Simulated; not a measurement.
# Two states of Ba2CaOsO6

```
CELL_PARAMETERS angstrom
0.00000 4.23008 4.23008
4.23008 0.00000 4.23008
4.23008 4.23008 0.00000
ATOMIC_POSITIONS crystal
Os 0.00000 0.00000 0.00000
Ca 0.50000 0.50000 0.50000
Ba 0.25000 0.25000 0.25000
Ba 0.75000 0.75000 0.75000
O 0.76950 0.23050 0.23050
O 0.23050 0.76950 0.76950
O 0.23050 0.76950 0.23050
O 0.76950 0.23050 0.76950
O 0.23050 0.23050 0.76950
O 0.76950 0.76950 0.23050
```

Single point with PBE. Cutoff 420 eV, PAW datasets, 5×5×5 Γ-centred k mesh, fermi-dirac filling (width 0.1 eV).

State A: no moments (no spin polarisation). State B: Os1 up (collinear spin).

Which state is lower, and how do they differ?

State B is lower by 10.5 meV an atom at zero smearing; in free energy at this smearing B lies -6.7 meV an atom from A.

```csv
state,free energy (meV/atom),largest moment in a small sphere (μB),net moment (μB/cell),gap on mesh (eV),pressure (GPa),largest force (eV/Å)
A,6.7,0.00,0.00,metal,-2.6,0.44
B,0.0,0.80,1.87,metal,-2.1,0.40
```

Origin: a known structure type with other elements, at an estimated volume, so it need not be a known compound. Caveats: the Fermi level lies in a narrow band between gaps, which spin or distortion may split; correlation that this level lacks may open a gap in such a compound.

Run times: of two timed runs behind this (inputs of 10 atoms), the shorter took 31 s of wall time and the longer 48 s, on 2 threads (processor not recorded). The program was a development build.
